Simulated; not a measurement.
# Relaxing TlSe₂

All numbers below come from DFT PBE, scalar-relativistic, plane waves, PAW. Cutoff 420 eV, Γ-centred k mesh, Gaussian smearing, no spin polarisation in the final step.

This is the end of a relaxation of cell and atoms.

```
CELL_PARAMETERS angstrom
2.02360 1.16833 5.55232
-2.02360 1.16833 5.55232
0.00000 -2.33665 5.55232
ATOMIC_POSITIONS crystal
Tl 0.00198 0.00198 0.00198
Se 0.77259 0.77259 0.77259
Se 0.55873 0.55873 0.55873
```

The zero of energy is the elements' standard structures at the same level; no fitted shifts are applied.

What space group does it have?

R3m (No. 160). Conventional cell: a = 4.047 Å, c = 16.657 Å. Tl has 6 Se at 2.91–2.97 Å; Se on Wyckoff site a (1 atom of the primitive cell) has 3 Tl at 2.91 Å and 3 Se at 3.07 Å; Se on Wyckoff site a (1 atom of the primitive cell) has 3 Tl at 2.97 Å and 3 Se at 3.07 Å.

How far does it lie from the elements in energy?

0.12 eV/atom.

Is it a metal?

Yes, bands cross the Fermi level on the 12×12×12 mesh.

The final run used a 12×12×12 mesh on its 3-atom cell and 0.10 eV smearing. The k mesh leaves about 4 meV/atom of noise in metals. Spin–orbit coupling is left out. The cell came from a trial start, so TlSe₂ may not exist in this structure.

Cost: 3 runs of about 2.5 core-minutes in all, on Intel Xeon Platinum 8488C (Sapphire Rapids) (shared hosts).